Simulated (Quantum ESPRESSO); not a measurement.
Crystal: InP.

```
CELL_PARAMETERS angstrom
0.00000 2.95530 2.95530
2.94060 0.01470 2.94060
2.94060 2.94060 0.01470
ATOMIC_POSITIONS crystal
In 0.00000 0.00000 0.00000
P 0.25000 0.25000 0.25000
```

The cell was built by a generator and isn't the measured one.

Below is the output of Quantum ESPRESSO 7.5 for this cell. Logs are shortened: lines on timing, memory, paths and dates and some standing lists are left out, and cuts for length are marked.

```text
This program is part of the open-source Quantum ESPRESSO suite
     for quantum simulation of materials; please cite
[... 9 lines left out ...]
     --------------------
     sticks:   dense  smooth     PW     G-vecs:    dense   smooth      PW
     Sum        1503    1503    439                38373    38373    6179

     Using Slab Decomposition

     bravais-lattice index     =            0
     lattice parameter (alat)  =       7.8980  a.u.
     unit-cell volume          =     343.1813 (a.u.)^3
     number of atoms/cell      =            2
     number of atomic types    =            2
     number of electrons       =        18.00
     number of Kohn-Sham states=           15
     kinetic-energy cutoff     =      88.0000  Ry
     charge density cutoff     =     352.0000  Ry
     scf convergence threshold =      4.0E-10
     mixing beta               =       0.5000
     number of iterations used =            8  plain     mixing
     energy convergence thresh.=      1.0E-05
     force convergence thresh. =      1.0E-04
     Exchange-correlation= PBESOL
                           (   1   4  10   8   0   0   0)
     nstep                     =           40

     celldm(1)=   7.897977  celldm(2)=   0.000000  celldm(3)=   0.000000
     celldm(4)=   0.000000  celldm(5)=   0.000000  celldm(6)=   0.000000

     crystal axes: (cart. coord. in units of alat)
               a(1) = (   0.000000   0.707107   0.707107 )
               a(2) = (   0.703589   0.003518   0.703589 )
               a(3) = (   0.703589   0.703589   0.003518 )

     reciprocal axes: (cart. coord. in units 2 pi/alat)
               b(1) = ( -0.710642  0.707107  0.707107 )
               b(2) = (  0.710642 -0.714213  0.714213 )
               b(3) = (  0.710642  0.714213 -0.714213 )

     PseudoPot. # 1 for In read from file:
     In.upf
     Pseudo is Norm-conserving + core correction, Zval = 13.0
     Generated using ONCVPSP code by D. R. Hamann
     Using radial grid of 1940 points,  6 beta functions with:
                l(1) =   0
                l(2) =   0
                l(3) =   1
                l(4) =   1
                l(5) =   2
                l(6) =   2

[... 29 lines left out ...]
        k(    4) = (   0.2664909   0.2678300  -0.2678300), wk =   0.0156250
        k(    5) = (  -0.3553212  -0.3571067   0.3571067), wk =   0.0078125
        k(    6) = (   0.1776606   0.0000000   0.0000000), wk =   0.0078125
[... 87 lines left out ...]
        k(   94) = (   0.7106423  -0.3535534  -0.3535534), wk =   0.0078125
        k(   95) = (   0.3553212  -0.7106601   0.0035533), wk =   0.0078125

     Dense  grid:    38373 G-vectors     FFT dimensions: (  48,  48,  48)

     Initial potential from superposition of free atoms

     starting charge      17.9964, renormalised to      18.0000
     Starting wfcs are   13 randomized atomic wfcs +    2 random wfcs

     Self-consistent Calculation

     iteration #  1     ecut=    88.00 Ry     beta= 0.50
     Davidson diagonalization with overlap
     ethr =  1.00E-02,  avg # of iterations =  4.5
[... 571 lines left out ...]
          total   stress  (Ry/bohr**3)                   (kbar)     P=        0.09
   0.00000048  -0.00000000   0.00000000            0.07       -0.00        0.00
   0.00000000   0.00000065  -0.00004605            0.00        0.10       -6.77
  -0.00000000  -0.00004605   0.00000065           -0.00       -6.77        0.10

     BFGS Geometry Optimization
     Energy error            =      1.9E-05 Ry
     Gradient error          =      3.1E-03 Ry/Bohr

     number of scf cycles    =   1
     number of bfgs steps    =   0
[... 554 lines left out ...]
     number of scf cycles    =   2
     number of bfgs steps    =   1

     energy             old  =    -146.4677690868 Ry
     energy             new  =    -146.4677848164 Ry

     CASE: energy            _new < energy            _old

     new trust radius        =       0.0033703269 bohr
     new conv_thr            =            6.3E-12 Ry

ATOMIC_POSITIONS (crystal)
In              -0.0005789403        0.0005789403        0.0005789403
P                0.2505789403        0.2494210597        0.2494210597
[... 559 lines left out ...]
     number of scf cycles    =   3
     number of bfgs steps    =   2

     energy             old  =    -146.4677848164 Ry
     energy             new  =    -146.4677950822 Ry

     CASE: energy            _new < energy            _old

     new trust radius        =       0.0029801939 bohr
     new conv_thr            =            4.1E-12 Ry

ATOMIC_POSITIONS (crystal)
In              -0.0008470915        0.0008470915        0.0008470915
P                0.2508470915        0.2491529085        0.2491529085
[... 544 lines left out ...]
     atom    1 type  1   force =     0.00000857    0.00000000   -0.00000000
     atom    2 type  2   force =    -0.00000857   -0.00000000    0.00000000

     Total force =     0.000012     Total SCF correction =     0.000003
     SCF correction compared to forces is large: reduce conv_thr to get better values

     Computing stress (Cartesian axis) and pressure

          total   stress  (Ry/bohr**3)                   (kbar)     P=       -0.02
  -0.00000029   0.00000000   0.00000000           -0.04        0.00        0.00
   0.00000000  -0.00000008  -0.00002924            0.00       -0.01       -4.30
   0.00000000  -0.00002924  -0.00000008            0.00       -4.30       -0.01

     Energy error            =      2.9E-06 Ry
     Gradient error          =      8.6E-06 Ry/Bohr

     bfgs converged in   4 scf cycles and   3 bfgs steps
     (criteria: energy <  1.0E-05 Ry, force <  1.0E-04 Ry/Bohr)

     End of BFGS Geometry Optimization

     Final energy             =    -146.4677980191 Ry

Begin final coordinates

ATOMIC_POSITIONS (crystal)
In              -0.0008470915        0.0008470915        0.0008470915
P                0.2508470915        0.2491529085        0.2491529085
End final coordinates

=------------------------------------------------------------------------------=
   JOB DONE.
=------------------------------------------------------------------------------=
```

**Question.** Write the input and the command behind it.

**Answer.** Relaxation of the atoms with PBEsol, no spin polarisation. The files as run (others can give the same):

pw.in
```
&CONTROL
  calculation = 'relax'
  prefix = 'pwscf'
  outdir = './tmp'
  pseudo_dir = './pseudo'
  tprnfor = .true.
  tstress = .true.
  disk_io = 'low'
  nstep = 40
  forc_conv_thr = 0.0001
  etot_conv_thr = 1d-05
/
&SYSTEM
  ibrav = 0
  nat = 2
  ntyp = 2
  ecutwfc = 88
  nbnd = 15
  occupations = 'smearing'
  smearing = 'gaussian'
  degauss = 0.00073499
/
&ELECTRONS
  conv_thr = 4d-10
  electron_maxstep = 120
  mixing_beta = 0.5
/
&IONS
  ion_dynamics = 'bfgs'
/
ATOMIC_SPECIES
In   114.8180 In.upf
P     30.9738 P.upf
CELL_PARAMETERS angstrom
   0.0000000000    2.9553030000    2.9553030000
   2.9406000000    0.0147030000    2.9406000000
   2.9406000000    2.9406000000    0.0147030000
ATOMIC_POSITIONS crystal
In     0.0000000000    0.0000000000    0.0000000000
P      0.2500000000    0.2500000000    0.2500000000
K_POINTS automatic
8 8 8 0 0 0
```

Potentials or basis: PseudoDojo 0.4.1 SR PBEsol standard.
Launch:
```bash
$ OMP_NUM_THREADS=1 pw.x -in pw.in > pw.out
```

Time and hardware: the PBEsol relaxation behind this (2 atoms in its input) took 5.9 min of wall time on one thread of AMD EPYC 7R43 (Zen 3). The host was shared with other jobs.
